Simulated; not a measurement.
# CuO (F-43m): notebook

The runs below take CuO through single point, equation of state, with PBEsol.

Everything below comes from runs of the program. Logs are shortened: lines on timing, memory, paths and dates and some standing lists are left out, and cuts for length are marked.

### 1 The crystal as given

The structure is cubic, space group F-43m (No. 216). The conventional cell has a = 4.655 Å, b = 4.655 Å, c = 4.655 Å, α = 90.00°, β = 90.00°, γ = 90.00°. Cu (site symmetry -43m) is surrounded by 4 O at 2.02 Å. O (site symmetry -43m) is surrounded by 4 Cu at 2.02 Å.

Measurements of this composition are mostly on another form, of space group No. 15.

### 2 Single point, PBEsol, 11.85 Å³/atom (volume scaled by 0.94)

The input, input.yaml:

```yaml
crystal:
  lattice:
    - [0.0, 2.2797444458, 2.2797444458]
    - [2.2797444458, 0.0, 2.2797444458]
    - [2.2797444458, 2.2797444458, 0.0]
  atoms:
    - { symbol: Cu, position: [0.0, 0.0, 0.0] }
    - { symbol: O, position: [0.25, 0.25, 0.25] }
hamiltonian:
  xc: pbesol
  pseudopotentials: { kind: paw }
kpoints:
  mp_grid: { grid: [10, 10, 10] }
scf:
  occupations: { method: fermi_dirac, width: 0.05 }
output:
  forces: true
  stress: true
  eigenvalues: true
```

Potentials or basis: built-in PAW.

On the command line:

```bash
dft run input.yaml --threads 2 --pin off --max-ram 5632MiB --backend cpu --events-out ev --progress --plain --runs-dir out
```

Standard output:

```text
Warning: RAYON_NUM_THREADS=2 ignored (pool sized by the plan → 2); use --threads N
Engine: dft, aarch64-unknown-linux-gnu
Pseudopotentials: kind: paw
Pseudopotential: Cu, paw, valence charge 19, recommended cutoff 420 eV (normal), Cu.paw
Pseudopotential: O, paw, valence charge 6, recommended cutoff 420 eV (normal), O.paw
Functional definition: PBEsol
  exchange = pbesol_x
  correlation = pbesol_c
Crystal: 2 atoms, lattice volume = 23.697 Å³
Basis set: ecut = 420 eV, 459 PW (Γ), exchange–correlation on 48×48×48 points (8 copies of the dense FFT grid, shifted against one another)
Bands: 17, of which v1, the nominal top of the filled ones, is band 13 counted from 1 (12 counted from 0)
Symmetry: 24 space group operations
Space group: F-43m (ITA 216), of the structure as read, at distance tolerance 2.9e-5 Å
k-points: 47 of 1000 (time reversal used)
Non-local potential: Cu, projectors of the file, l = 0: 3, l = 1: 2, l = 2: 3, l = 3: 1
Non-local potential: O, projectors of the file, l = 0: 2, l = 1: 2, l = 2: 1
PAW form: soft (Blöchl's): semilocal exchange-correlation on the pseudo side does not see the compensation charge
PAW frozen core: Cu, regenerated for the run's functional, and the local potential with it (the file was generated under x = pbe(κ = 0.804, μ = 0.2195149727645171), c = pbe(β = 0.06672455060314922))
PAW frozen core: O, regenerated for the run's functional, and the local potential with it (the file was generated under x = pbe(κ = 0.804, μ = 0.2195149727645171), c = pbe(β = 0.06672455060314922))
PAW one-centre angular grid: Cu, 590 points (default); XC on 64 Gauss nodes
PAW one-centre angular grid: O, 110 points (default); XC on 64 Gauss nodes
Initial density: superposition of atomic densities (neutral atoms: chi_scale 0, normalization atom), corrected by the library's trained network
Initial wavefunctions: pseudopotential atomic-orbital guess
Functional: x = pbesol(κ = 0.804, μ = 0.12345679012345678), c = pbesol(β = 0.046)
SCF iter   1: F=—  HF=-7147.914975 eV  |F-HF|=—  |Δ(HF+E_count)|=         —  Δρ=1.75e-2  dr2=4.28e-2  ethr=1.77e-3  ⟨swp⟩=5.9  Hψ=3589  notcnv=0
preconditioner: auto → LDOS  [metal: Δε(μ)=0.020 eV  Ē_g=13.573 eV  σ=0.050 eV  W_gap=0.10  n_scr=8 (ndim 8)  ℏωp=31.5 eV  f_vac=0.089  D(μ)=2.72/eV (n_scr^D=26)  β→1.0]
SCF iter   2: F=—  HF=-7147.919530 eV  |F-HF|=—  |Δ(HF+E_count)|=   4.55e-3  Δρ=1.94e-2  dr2=4.33e-2  ethr=1.71e-4  ⟨swp⟩=2.1  Hψ=1950  notcnv=0
SCF iter   3: F=—  HF=-7147.903208 eV  |F-HF|=—  |Δ(HF+E_count)|=   1.63e-2  Δρ=3.75e-3  dr2=1.88e-3  ethr=1.71e-4  ⟨swp⟩=2.4  Hψ=1556  notcnv=0
SCF iter   4: F=—  HF=-7147.902646 eV  |F-HF|=—  |Δ(HF+E_count)|=   5.62e-4  Δρ=1.11e-3  dr2=1.94e-4  ethr=7.53e-6  ⟨swp⟩=2.1  Hψ=1227  notcnv=0
SCF iter   5: F=—  HF=-7147.902612 eV  |F-HF|=—  |Δ(HF+E_count)|=   3.33e-5  Δρ=4.42e-4  dr2=3.43e-5  ethr=7.76e-7  ⟨swp⟩=2.4  Hψ=989  notcnv=0
SCF iter   6: F=—  HF=-7147.902606 eV  |F-HF|=—  |Δ(HF+E_count)|=   6.56e-6  Δρ=1.86e-4  dr2=5.71e-6  ethr=1.37e-7  ⟨swp⟩=1.0  Hψ=799  notcnv=0
SCF iter   7: F=—  HF=-7147.902605 eV  |F-HF|=—  |Δ(HF+E_count)|=   7.00e-7  Δρ=2.72e-5  dr2=1.04e-7  ethr=2.28e-8  ⟨swp⟩=1.0  Hψ=799  notcnv=0
SCF iter   8: F=-7147.902605 eV  HF=-7147.902605 eV  |F-HF|=4.27e-10  |Δ(HF+E_count)|=   5.84e-9  Δρ=1.43e-6  dr2=2.77e-10  ethr=4.00e-10  ⟨swp⟩=4.2  Hψ=2572  notcnv=0
SCF 1 converged in 8 iterations: F = -7147.902605 eV  dr2 = 2.77e-10
SCF converged after 8 iterations
Free energy (F): -7147.902605 eV
Harris-Foulkes:  -7147.902605 eV  (|F-HF|=4.27e-10)
Internal energy: -7147.880350 eV  (E = F + TS)
E sigma→0 (E₀):  -7147.891477 eV
Entropy (-TS):   -0.022256 eV (-11.128 meV/atom)
Fermi energy:    9.163305 eV
--- Per-component energies (eV) ---
  E_band       = -487.588582
  E_kinetic    = 467.915985
  E_local      = -5207.428999  (includes V_loc(G=0)·N_el)
  E_nonlocal   = 441.926840
  E_hartree    = 2249.008513
  E_xc         = -159.038272
  E_vxc        = -205.136796  (∫ρ·V_xc dr)
  E_paw        = -1777.550549  (= ΣΔE_a)
  E_vpaw       = -482.885217  (= ΣTr[D̂ρ^β])
  E_aug_tail   = 0.002844  (compensation charges beyond the density's cutoff)
  E_ewald      = -3162.958201
  E_core_change = 0.241490  (= ΣΔE_core)
  E_smearing   = -0.022256  (= −TS)
  E_closure    = -0.000000  (closes the sum)
  Σ components = -7147.902605   (vs F -7147.902605, Δ=0.00e0)
--- Forces (eV/Å), atoms counted from 1 ---
  atom   1  Cu     0.00000000    -0.00000000     0.00000000
  atom   2  O      0.00000000    -0.00000000     0.00000000
  max |Σ_I F_I| component: 8.21e-17 eV/Å
--- Stress (GPa, compression-positive) ---
       -9.732663       0.000000      -0.000000
       -0.000000      -9.732663       0.000000
        0.000000       0.000000      -9.732663
  P = ⅓ Tr σ = -9.7327 GPa (-97.327 kbar)
--- Band table (eV; the first three rows and the last of 47) ---
  k-point 0: bands = ["-102.5696", "-60.0961", "-60.0961", "-60.0961", "-9.5188", "4.3789", "4.3789", "4.3789", "7.2029", "7.2029", "9.9501", "9.9501", "9.9501", "9.9700", "23.2029", "23.2029", "23.2029"]
  k-point 1: bands = ["-102.5697", "-60.0968", "-60.0963", "-60.0963", "-9.4606", "4.2156", "4.4084", "4.4084", "7.1925", "7.1925", "9.4092", "9.8869", "9.8869", "10.7095", "22.2931", "23.2874", "23.2874"]
  k-point 2: bands = ["-102.5696", "-60.0983", "-60.0965", "-60.0965", "-9.3052", "3.8609", "4.4830", "4.4830", "7.1810", "7.1810", "8.8080", "9.7130", "9.7130", "11.7995", "20.5592", "23.3760", "23.3760"]
  k-point 46: bands = ["-102.5692", "-60.1011", "-60.0998", "-60.0986", "-8.6803", "3.7401", "4.4321", "5.0597", "6.9658", "7.1492", "7.5394", "7.7517", "8.5597", "16.3726", "18.7081", "20.0038", "21.0381"]
```

It took 1.1 s on 2 threads of Arm Neoverse V1, shared host; peak memory 0.27 GiB.

Results:

- Free energy: -7147.9026 eV
- Pressure: -9.7 GPa
- Band gap on the k mesh: none (metal or under the smearing width)

Caveat: the pressure holds a Pulay correction of +0.7 GPa for the finite cutoff; an odd number of electrons without spin polarisation forces a metal; a magnetic or distorted state may lie lower; the run has no spin polarisation; semilocal functionals often make such compounds metallic where correlation or magnetic order opens a gap, which also shifts bond lengths; the PAW data sets come from PBE, with cores solved anew for the run's functional, which leaves a small shift of forces and pressure.

### 3 Single point, PBEsol, 12.10 Å³/atom (volume scaled by 0.96)

input.yaml: that of step 2 with these lines changed.

```diff
@@ -2,5 +2,5 @@
   lattice:
-    - [0.0, 2.2797444458, 2.2797444458]
-    - [2.2797444458, 0.0, 2.2797444458]
-    - [2.2797444458, 2.2797444458, 0.0]
+    - [0.0, 2.2957995131, 2.2957995131]
+    - [2.2957995131, 0.0, 2.2957995131]
+    - [2.2957995131, 2.2957995131, 0.0]
   atoms:
```

Potentials or basis: built-in PAW.

On the command line:

```bash
dft run input.yaml --threads 2 --pin off --max-ram 5632MiB --backend cpu --events-out ev --progress --plain --runs-dir out
```

Wall time 1.2 s (2 threads of Arm Neoverse V1, shared host); peak memory 0.27 GiB.

It converged, with:

- Free energy: -7147.8683 eV
- Pressure: -11.9 GPa
- Band gap on the k mesh: none (metal or under the smearing width)

Caveat: the pressure holds a Pulay correction of +0.7 GPa for the finite cutoff; an odd number of electrons without spin polarisation forces a metal; a magnetic or distorted state may lie lower; the run has no spin polarisation; semilocal functionals often make such compounds metallic where correlation or magnetic order opens a gap, which also shifts bond lengths; the PAW data sets come from PBE, with cores solved anew for the run's functional, which leaves a small shift of forces and pressure.

### 4 Single point, PBEsol, 12.35 Å³/atom (volume scaled by 0.98)

input.yaml: that of step 3 with these lines changed.

```diff
@@ -2,5 +2,5 @@
   lattice:
-    - [0.0, 2.2957995131, 2.2957995131]
-    - [2.2957995131, 0.0, 2.2957995131]
-    - [2.2957995131, 2.2957995131, 0.0]
+    - [0.0, 2.3116331135, 2.3116331135]
+    - [2.3116331135, 0.0, 2.3116331135]
+    - [2.3116331135, 2.3116331135, 0.0]
   atoms:
```

On the command line:

```bash
dft run input.yaml --threads 2 --pin off --max-ram 5632MiB --backend cpu --events-out ev --progress --plain --runs-dir out
```

Wall time 1.1 s (2 threads of Arm Neoverse V1, shared host); peak memory 0.27 GiB.

The run converged. Its results:

```
Free energy            : -7147.8277 eV
Pressure               : -13.9 GPa
Band gap on the k mesh : none (metal or under the smearing width)
```

Caveat: the pressure holds a Pulay correction of +0.6 GPa for the finite cutoff; an odd number of electrons without spin polarisation forces a metal; a magnetic or distorted state may lie lower; the run has no spin polarisation; semilocal functionals often make such compounds metallic where correlation or magnetic order opens a gap, which also shifts bond lengths; the PAW data sets come from PBE, with cores solved anew for the run's functional, which leaves a small shift of forces and pressure.

### 5 Single point, PBEsol, 12.60 Å³/atom

input.yaml: that of step 4 with these lines changed.

```diff
@@ -2,5 +2,5 @@
   lattice:
-    - [0.0, 2.3116331135, 2.3116331135]
-    - [2.3116331135, 0.0, 2.3116331135]
-    - [2.3116331135, 2.3116331135, 0.0]
+    - [0.0, 2.32725273, 2.32725273]
+    - [2.32725273, 0.0, 2.32725273]
+    - [2.32725273, 2.32725273, 0.0]
   atoms:
```

On the command line:

```bash
dft run input.yaml --threads 2 --pin off --max-ram 5632MiB --backend cpu --events-out ev --progress --plain --runs-dir out
```

It took 1.1 s on 2 threads of Arm Neoverse V1, shared host; peak memory 0.27 GiB.

Results (log left out):

- Free energy: -7147.7812 eV
- Pressure: -15.6 GPa
- Band gap on the k mesh: none (metal or under the smearing width)

Caveat: the pressure holds a Pulay correction of +0.6 GPa for the finite cutoff; an odd number of electrons without spin polarisation forces a metal; a magnetic or distorted state may lie lower; the run has no spin polarisation; semilocal functionals often make such compounds metallic where correlation or magnetic order opens a gap, which also shifts bond lengths; the PAW data sets come from PBE, with cores solved anew for the run's functional, which leaves a small shift of forces and pressure.

### 6 Single point, PBEsol, 12.86 Å³/atom (volume scaled by 1.02)

input.yaml: that of step 5 with these lines changed.

```diff
@@ -2,5 +2,5 @@
   lattice:
-    - [0.0, 2.32725273, 2.32725273]
-    - [2.32725273, 0.0, 2.32725273]
-    - [2.32725273, 2.32725273, 0.0]
+    - [0.0, 2.3426654489, 2.3426654489]
+    - [2.3426654489, 0.0, 2.3426654489]
+    - [2.3426654489, 2.3426654489, 0.0]
   atoms:
```

Potentials or basis: built-in PAW.

On the command line:

```bash
dft run input.yaml --threads 2 --pin off --max-ram 5632MiB --backend cpu --events-out ev --progress --plain --runs-dir out
```

Wall time 1.1 s (2 threads of Arm Neoverse V1, shared host); peak memory 0.27 GiB.

The run converged. Its results:

```yaml
Free_energy: -7147.7298 eV
Pressure: -17.1 GPa
Band_gap_on_the_k_mesh: none (metal or under the smearing width)
```

Caveat: the pressure holds a Pulay correction of +0.6 GPa for the finite cutoff; an odd number of electrons without spin polarisation forces a metal; a magnetic or distorted state may lie lower; the run has no spin polarisation; semilocal functionals often make such compounds metallic where correlation or magnetic order opens a gap, which also shifts bond lengths; the PAW data sets come from PBE, with cores solved anew for the run's functional, which leaves a small shift of forces and pressure.

### 7 Single point, PBEsol, 13.11 Å³/atom (volume scaled by 1.04)

input.yaml: that of step 6 with these lines changed.

```diff
@@ -2,5 +2,5 @@
   lattice:
-    - [0.0, 2.3426654489, 2.3426654489]
-    - [2.3426654489, 0.0, 2.3426654489]
-    - [2.3426654489, 2.3426654489, 0.0]
+    - [0.0, 2.3578779885, 2.3578779885]
+    - [2.3578779885, 0.0, 2.3578779885]
+    - [2.3578779885, 2.3578779885, 0.0]
   atoms:
```

On the command line:

```bash
dft run input.yaml --threads 2 --pin off --max-ram 5632MiB --backend cpu --events-out ev --progress --plain --runs-dir out
```

Wall time 1.1 s (2 threads of Arm Neoverse V1, shared host); peak memory 0.24 GiB.

The run converged. Its results:

```
Free energy            : -7147.6741 eV
Pressure               : -18.3 GPa
Band gap on the k mesh : none (metal or under the smearing width)
```

Caveat: the pressure holds a Pulay correction of +0.6 GPa for the finite cutoff; an odd number of electrons without spin polarisation forces a metal; a magnetic or distorted state may lie lower; the run has no spin polarisation; semilocal functionals often make such compounds metallic where correlation or magnetic order opens a gap, which also shifts bond lengths; the PAW data sets come from PBE, with cores solved anew for the run's functional, which leaves a small shift of forces and pressure.

### 8 Single point, PBEsol, 13.36 Å³/atom (volume scaled by 1.06)

input.yaml: that of step 7 with these lines changed.

```diff
@@ -2,5 +2,5 @@
   lattice:
-    - [0.0, 2.3578779885, 2.3578779885]
-    - [2.3578779885, 0.0, 2.3578779885]
-    - [2.3578779885, 2.3578779885, 0.0]
+    - [0.0, 2.3728967245, 2.3728967245]
+    - [2.3728967245, 0.0, 2.3728967245]
+    - [2.3728967245, 2.3728967245, 0.0]
   atoms:
@@ -19 +19,5 @@
   eigenvalues: true
+  write_density: true
+  write_potential: true
+  elf: true
+  volumetric_format: npy
```

On the command line:

```bash
dft run input.yaml --threads 2 --pin off --max-ram 5632MiB --backend cpu --events-out ev --progress --plain --runs-dir out
```

It took 1.5 s on 2 threads of Arm Neoverse V1, shared host; peak memory 0.28 GiB.

The run converged. Its results:

| Quantity | Value |
| --- | --- |
| Free energy | -7147.6145 eV |
| Pressure | -19.5 GPa |
| Band gap on the k mesh | none (metal or under the smearing width) |

Caveat: the pressure holds a Pulay correction of +0.6 GPa for the finite cutoff; an odd number of electrons without spin polarisation forces a metal; a magnetic or distorted state may lie lower; the run has no spin polarisation; semilocal functionals often make such compounds metallic where correlation or magnetic order opens a gap, which also shifts bond lengths; the PAW data sets come from PBE, with cores solved anew for the run's functional, which leaves a small shift of forces and pressure.

### 9 Equation of state, PBEsol

Potentials or basis: built-in PAW.

This step only gathers the single runs of the series.

Results:

```
Equilibrium volume : 11.00 Å³/atom (rough: see the caveat)
Bulk modulus       : 155 GPa (rough)
```

Energy against volume, from the lowest point:
```
volume (Å³/atom)  energy (meV/atom)
          11.848               0.00
          12.100              17.15
          12.353              37.47
          12.605              60.72
          12.857              86.38
          13.109             114.25
          13.361             144.07
```

Caveat: the minimum lies near or beyond the end of the volumes run; the run has no spin polarisation.
